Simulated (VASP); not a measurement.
Wanted: the native input for a VASP 6.6.1 run.

```
Task                   : single point
Functional             : LDA
Potentials or basis    : VASP PAW LDA potentials, release 64 (F)
Cutoff                 : 400 eV
k mesh                 : 1 × 1 × 1
Occupations            : gaussian, width 0.01 eV
Spin                   : no spin polarisation
Further INCAR settings : ALGO = Fast; EDIFF = 1e-06; ISYM = 0
```

The structure of F2 lies in POSCAR:

```
F                                       
1.0
   11.8512268750      0.0000000000      0.0000000000
    0.0000000000     12.3512268750      0.0000000000
    0.0000000000      0.0000000000     12.8512268750
  F             
     2
Selective dynamics
Direct
     0.5128225170999983    0.5587482883000021    0.4912183261999985   F   F   F
     0.4868077895620131    0.4477978054382863    0.5090279726079222   T   T   T
```

The input as run:

INCAR

```
SYSTEM = F
  PREC = Accurate
  ENCUT = 400
  EDIFF = 1E-6
  ISMEAR = 0
  SIGMA = 0.01
  LREAL = .False.
  LASPH = .True.
  NELM = 100
  ALGO = Fast
  ISIF = 2
  LWAVE = .False.
  LCHARG = .False.
  GGA = CA
  ISYM = 0
```

KPOINTS

```
regular mesh
0
Gamma
  1 1 1
  0 0 0
```

Potentials or basis: VASP PAW LDA potentials, release 64 (F).

Run with:

```sh
$ cat potpaw_LDA.64/F/POTCAR > POTCAR
$ mpirun -np 4 vasp_gam > vasp.out
```

Results of the run:

The largest force is 0.931 eV/Å and the gap between the frontier levels is 3.22 eV.

Run time: 10 s on 4 MPI ranks on Intel(R) Xeon(R) 6975P-C (Granite Rapids), on a shared host, peak memory 0.34 GiB a rank.
